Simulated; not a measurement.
Input

```yaml
crystal:
  lattice:
    - [14.0, 0.0, 0.0]
    - [0.0, 14.4, 0.0]
    - [0.0, 0.0, 14.8]
  atoms:
    - { symbol: W, position: [0.5, 0.5, 0.5], spin: 4.0 }
  symmetry: { detect: false, time_reversal: true }
hamiltonian:
  xc: pbe
  pseudopotentials:
    kind: paw
    paw:
      W: "pseudopotentials/W.paw"
basis:
  ecutwfc: 420
  fft_grid_basis: typed
kpoints:
  mp_grid: { grid: [1, 1, 1], shift: [0, 0, 0] }
magnetization:
  spin_polarized: true
scf:
  occupations: { method: fermi_dirac, width: 0.01 }
```

Terminal output

```
Engine: dft, x86_64-unknown-linux-gnu
Pseudopotentials: kind: paw
Pseudopotential: W, paw, valence charge 14, recommended cutoff 420 eV (normal) 
Functional definition: PBE
  parameter kappa = 0.804
  parameter beta = 0.06672455060314922
  exchange = pbe_x(kappa = kappa, mu = beta*pi^2/3)
  correlation = pbe_c(beta = beta)
Crystal: 1 atoms, lattice volume = 2983.680 Å³
Basis set: ecut = 420 eV, 58327 PW (Γ)
Bands: 13, of which v1, the nominal top of the filled ones, is band 7 counted from 1 (6 counted from 0)
Symmetry: 1 space group operations
k-points: 1
Non-local potential: W, projectors of the file, l = 0: 3, l = 1: 2, l = 2: 2, l = 3: 1
PAW form: soft (Blöchl's): semilocal exchange-correlation on the pseudo side does not see the compensation charge
PAW one-centre angular grid: W, 590 points (default); XC on 64 Gauss nodes
Initial density: superposition of atomic densities (neutral atoms: chi_scale 0, normalization atom)
Starting moments: Σ|m| = 4 μB on 1 of 1 site
Initial wavefunctions: pseudopotential atomic-orbital guess
Functional: x = pbe(κ = 0.804, μ = 0.2195149727645171), c = pbe(β = 0.06672455060314922)
iter 1 solved again at ethr=2.96e-3 eV; its pass at ethr=3.10e-3 eV (dr2=4.15e-1 eV) is discarded
SCF iter   1: F=—  HF=-10375.664014 eV  |F-HF|=—  |Δ(HF+E_count)|=         —  Δρ=3.14e-3 (↑3.14e-3 ↓1.40e-3)  dr2=4.19e-1  dr2_m=1.13e-1  M=4.985 μB ∫|m|=4.989 μB  β_m=0.30  ethr=2.96e-3  ⟨swp⟩=1.0  Hψ=202  notcnv=0
Mixer restart at iter 1: flushing history
spin=Collinear: Resta preconditioning applied to the charge; magnetization (m = ρ↑ − ρ↓) channel mixes plain (no charge-response kernel on spin).
SCF iter   2: F=—  HF=-10375.819239 eV  |F-HF|=—  |Δ(HF+E_count)|=   1.55e-1  Δρ=2.31e-3 (↑2.31e-3 ↓1.29e-3)  dr2=1.58e-1  dr2_m=7.60e-2  M=5.243 μB ∫|m|=5.248 μB  β_m=0.58  ethr=2.96e-3  ⟨swp⟩=2.0  Hψ=40  notcnv=0
SCF iter   3: F=—  HF=-10376.298753 eV  |F-HF|=—  |Δ(HF+E_count)|=   4.80e-1  Δρ=1.17e-3 (↑1.17e-3 ↓8.12e-4)  dr2=3.18e-2  dr2_m=2.44e-2  M=6.000 μB ∫|m|=6.004 μB  β_m=0.79  ethr=1.13e-3  ⟨swp⟩=4.0  Hψ=69  notcnv=0
SCF iter   4: F=—  HF=-10376.039858 eV  |F-HF|=—  |Δ(HF+E_count)|=   2.59e-1  Δρ=2.45e-3 (↑2.45e-3 ↓9.45e-4)  dr2=2.58e-1  dr2_m=6.70e-2  M=6.000 μB ∫|m|=6.003 μB  β_m=0.69  ethr=2.27e-4  ⟨swp⟩=5.5  Hψ=114  notcnv=0  defer=2  recentre
SCF iter   5: F=—  HF=-10376.407777 eV  |F-HF|=—  |Δ(HF+E_count)|=   3.68e-1  Δρ=4.90e-4 (↑4.90e-4 ↓2.10e-4)  dr2=9.76e-3  dr2_m=2.94e-3  M=6.000 μB ∫|m|=6.004 μB  β_m=0.63  ethr=2.27e-4  ⟨swp⟩=4.5  Hψ=110  notcnv=0  defer=3
SCF iter   6: F=—  HF=-10376.427372 eV  |F-HF|=—  |Δ(HF+E_count)|=   1.96e-2  Δρ=3.47e-5 (↑3.47e-5 ↓2.93e-5)  dr2=5.86e-5  dr2_m=1.37e-5  M=6.000 μB ∫|m|=6.004 μB  β_m=0.81  ethr=6.97e-5  ⟨swp⟩=3.0  Hψ=56  notcnv=0  defer=3
SCF iter   7: F=—  HF=-10376.427421 eV  |F-HF|=—  |Δ(HF+E_count)|=   4.88e-5  Δρ=9.55e-5 (↑9.55e-5 ↓3.80e-5)  dr2=3.66e-4  dr2_m=1.08e-4  M=6.000 μB ∫|m|=6.004 μB  β_m=0.81  ethr=4.19e-7  ⟨swp⟩=3.5  Hψ=64  notcnv=0  defer=3
SCF iter   8: F=—  HF=-10376.428826 eV  |F-HF|=—  |Δ(HF+E_count)|=   1.41e-3  Δρ=3.51e-5 (↑3.51e-5 ↓1.30e-5)  dr2=5.32e-5  dr2_m=1.41e-5  M=6.000 μB ∫|m|=6.004 μB  β_m=0.91  ethr=4.19e-7  ⟨swp⟩=3.0  Hψ=51  notcnv=0  defer=3
SCF iter   9: F=—  HF=-10376.429120 eV  |F-HF|=—  |Δ(HF+E_count)|=   2.93e-4  Δρ=1.13e-5 (↑1.13e-5 ↓4.60e-6)  dr2=5.27e-6  dr2_m=1.47e-6  M=6.000 μB ∫|m|=6.004 μB  β_m=0.80  ethr=3.80e-7  ⟨swp⟩=3.5  Hψ=47  notcnv=0  defer=3
SCF iter  10: F=—  HF=-10376.429202 eV  |F-HF|=—  |Δ(HF+E_count)|=   8.21e-5  Δρ=7.15e-7 (↑7.15e-7 ↓4.71e-7)  dr2=7.39e-9  dr2_m=8.35e-9  M=6.000 μB ∫|m|=6.004 μB  β_m=0.68  ethr=3.77e-8  ⟨swp⟩=3.0  Hψ=53  notcnv=0  defer=3
iter 11 met the thresholds in force, and the SCF goes on: an eigenvalue changes by 20.29 meV, over its tolerance of 0.50 meV (output.eigenvalues, Limitations)
SCF iter  11: F=-10376.429203 eV  HF=-10376.429202 eV  |F-HF|=1.07e-7  |Δ(HF+E_count)|=   4.61e-7  Δρ=2.20e-7 (↑2.20e-7 ↓9.14e-8)  dr2=2.92e-9  dr2_m=4.49e-10  M=6.000 μB ∫|m|=6.004 μB  β_m=0.84  ethr=5.28e-11  ⟨swp⟩=1.0  Hψ=80  notcnv=0
iter 12 met the thresholds in force, and the SCF goes on: an eigenvalue changes by 5.32 meV, over its tolerance of 0.50 meV (output.eigenvalues, Limitations)
SCF iter  12: F=-10376.429203 eV  HF=-10376.429203 eV  |F-HF|=1.78e-9  |Δ(HF+E_count)|=   1.07e-7  Δρ=6.95e-8 (↑6.95e-8 ↓2.99e-8)  dr2=2.90e-10  dr2_m=3.24e-11  M=6.000 μB ∫|m|=6.004 μB  β_m=1.00  ethr=2.09e-11  ⟨swp⟩=1.0  Hψ=73  notcnv=0
Mixer restart at iter 12: flushing history
SCF iter  13: F=-10376.429203 eV  HF=-10376.429203 eV  |F-HF|=3.91e-10  |Δ(HF+E_count)|=   2.08e-9  Δρ=7.15e-8 (↑7.15e-8 ↓2.12e-8)  dr2=4.84e-10  dr2_m=2.61e-11  M=6.000 μB ∫|m|=6.004 μB  ethr=2.07e-12  ⟨swp⟩=1.0  Hψ=73  notcnv=0
SCF 1 converged in 13 iterations: F = -10376.429203 eV  dr2 = 4.84e-10
iteration 13: the least curvature of the free energy that was read at this close is 0.785 (0.903 in the run's own bands): not negative
SCF converged after 13 iterations
an eigenvalue changed by more than its tolerance at an iteration that met the thresholds in force, so the SCF went on 2 times, its first undamped step at iteration 12: the last check found none over its tolerance
Magnetization: 6.0000 μB (10.0000 up, 4.0000 down)
Absolute magnetization: 6.0037 μB (∫|ρ↑−ρ↓|, with the PAW one-centre terms)
Spin contamination: 0.0010 ħ² per cell (⟨S²⟩ above its minimum at these occupations)
Per-site moments (μB) at R_I (Å): [(5.999931621223278, 5.775)]
Free energy (F): -10376.429203 eV
Harris-Foulkes:  -10376.429203 eV  (|F-HF|=3.91e-10)
Internal energy: -10376.429203 eV  (E = F + TS)
E sigma→0 (E₀):  -10376.429203 eV
Fermi energy:    -3.161802 eV
--- Per-component energies (eV) ---
  E_band       = -419.573186
  E_kinetic    = 450.892144
  E_local      = -2943.045402  (includes V_loc(G=0)·N_el)
  E_nonlocal   = 8.531712
  E_hartree    = 1212.660630
  E_xc         = -262.383241
  E_vxc        = -232.864989  (∫ρ·V_xc dr)
  E_paw        = -8565.183287  (= ΣΔE_a)
  E_vpaw       = -128.406931  (= ΣTr[D̂ρ^β])
  E_aug_tail   = -0.000062  (compensation charges beyond the density's cutoff)
  E_ewald      = -277.901696
  E_smearing   = -0.000000  (= −TS)
  E_closure    = -0.000000  (closes the sum)
  Σ components = -10376.429203   (vs F -10376.429203, Δ=0.00e0)
--- Band table (eV) ---
  k-point 0 ↑: bands = ["-76.9064", "-41.5413", "-41.5413", "-41.5413", "-5.6352", "-3.9493", "-3.9493", "-3.9493", "-3.9493", "-3.9493", "-1.2722", "-1.2714", "-1.2701"]
  k-point 0 ↓: bands = ["-75.1777", "-39.1612", "-39.1612", "-39.1612", "-2.3904", "-0.6291", "-0.6290", "-0.6287", "-0.6287", "-0.6286", "0.2047", "0.7393", "0.7714"]
```

Cost: the run behind this needed 53 s on 2 threads (processor not recorded). The program was a development build.
